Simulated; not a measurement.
**Is this Sc2S3 structure stable?**

The cell was found from a structure generator's guess, not taken from experiment.

The calculation used DFT PBE, scalar-relativistic, plane waves, PAW. Plane waves to 420 eV, a 10×10×10 mesh through Γ for the 5-atom cell and 0.02 eV Gaussian smearing; no spin polarisation.

```cif
data_structure
_symmetry_space_group_name_H-M 'Immm'
_symmetry_Int_Tables_number 71
_cell_length_a 3.6758
_cell_length_b 5.1366
_cell_length_c 11.5030
_cell_angle_alpha 90.000
_cell_angle_beta 90.000
_cell_angle_gamma 90.000
_cell_volume 217.19
loop_
_atom_site_label
_atom_site_type_symbol
_atom_site_symmetry_multiplicity
_atom_site_Wyckoff_symbol
_atom_site_fract_x
_atom_site_fract_y
_atom_site_fract_z
_atom_site_occupancy
Sc1 Sc 4 i 0.00000 0.00000 0.65943 1
S1 S 2 d 0.00000 0.50000 0.00000 1
S2 S 4 j 0.00000 0.50000 0.68582 1
```

Formation energies are uncorrected and refer to the elements' standard structures at the same level.

Question: These tests were run: energy against the elements; random kick, then relaxation without symmetry; elastic tensor. What do they show?

Answer:

```
                                         test                   result
                  energy against the elements           −1.920 eV/atom
random kick, then relaxation without symmetry                  returns
                               elastic tensor  least eigenvalue 20 GPa
```

It fails none of these tests. Whether a mixture of other phases lies lower isn't tested here. Phonons away from Γ weren't computed.

The reference form of S is held partly by dispersion forces, which this level lacks. The kick test ran on a coarse mesh. The run for the elastic tensor used a 10×10×10 k mesh.

Wall times with 5 atoms in the input, where recorded: PBE single point, 8 s; PBE cell relaxation (2 runs), 59 to 95 s each; PBE elastic-constant run, 25 min. They ran on one thread of Arm Neoverse V1. Launch command: `dft run input.yaml --threads 1 --pin off --max-ram 2560MiB --backend cpu --events-out ev --progress --plain --runs-dir out`. The times give a sense of scale, and aren't a controlled comparison. The hosts were shared with other jobs. The program was a development build.
